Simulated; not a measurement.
Method: DFT PBE, scalar-relativistic, plane waves, PAW. All cells share a 420 eV cutoff and Γ-centred k meshes spaced at most about 0.3 Å⁻¹ (about 0.25 or finer for metals, 2π included). Spin is collinear in cells that carry moments; the others ran without spin or lost their moments.

Temperature and zero-point effects are left out.

Question: Which of these relaxed structures of V3Se4F is the lowest in energy?
1.
(parallel moments up to 1.9 μB, with smaller opposite ones on Se)
```xyz
8
Lattice="5.4387 0.0000 0.0000 0.0000 5.4387 0.0000 0.0000 0.0000 5.4387" Properties=species:S:1:pos:R:3 pbc="T T T"
V     2.7193    0.0000    0.0000
V     0.0000    0.0000    2.7193
V     0.0000    2.7193    0.0000
Se    1.5668    1.5668    1.5668
Se    3.8719    3.8719    1.5668
Se    3.8719    1.5668    3.8719
Se    1.5668    3.8719    3.8719
F     0.0000    0.0000    0.0000
```

2.
(no moments)
```xyz
8
Lattice="4.1942 0.0000 0.0000 -2.0971 3.6323 0.0000 0.0000 0.0000 9.0835" Properties=species:S:1:pos:R:3 pbc="T T T"
V     0.0000    0.0000    4.5417
V     0.0000    0.0000    2.0959
V     0.0000    0.0000    6.9876
Se    0.0000    2.4215    7.5778
Se    2.0971    1.2108    1.5057
Se    0.0000    2.4215    3.5155
Se    2.0971    1.2108    5.5680
F     0.0000    0.0000    0.0000
```

3.
(parallel moments up to 0.4 μB)
```xyz
8
Lattice="3.0873 0.0000 0.0000 0.0000 3.0873 0.0000 0.0000 0.0000 12.7473" Properties=species:S:1:pos:R:3 pbc="T T T"
V     1.5437    1.5437    3.1584
V     1.5437    1.5437    9.5889
V     1.5437    1.5437    6.3736
Se    0.0000    0.0000   10.9666
Se    0.0000    0.0000    1.7807
Se    0.0000    0.0000    4.8452
Se    0.0000    0.0000    7.9020
F     1.5437    1.5437    0.0000
```

4.
(parallel moments up to 1.8 μB, with smaller opposite ones on Se)
```xyz
8
Lattice="4.0218 0.0000 0.0000 -2.0109 3.4830 0.0000 0.0000 0.0000 10.6693" Properties=species:S:1:pos:R:3 pbc="T T T"
V     0.0000    0.0000    5.3346
V     0.0000    0.0000    2.2129
V     0.0000    0.0000    8.4564
Se    0.0000    2.3220    4.0148
Se    2.0109    1.1610    6.6545
Se    0.0000    2.3220    9.1517
Se    2.0109    1.1610    1.5175
F     0.0000    0.0000    0.0000
```

Answer: 4. The next of these, cell 2, lies 60 meV/atom higher. Forms: cell 4 P-3m1; cell 2 P-3m1; cell 1 P-43m; cell 3 P4/mmm. Counting F or Se atoms around V (for each partner element, those within 1.25 times its shortest distance or 1.15 times the sum of covalent radii, where it is the nearest in units of that sum or under 1.3; a plus sign parts groups by distance over the sum of covalent radii; a slash parts the counts of unlike sites): cell 4 has V 6/3+4; cell 2 has V 6/7; cell 1 has V 4+2; cell 3 has V 8. All come from invented guesses.

No Hubbard U is applied to the 3d shell of V. Another magnetic order may lie lower. Cells relaxed within their symmetry can be saddle points. Some candidate types were left out of the draw beforehand, so a known form may be missing.
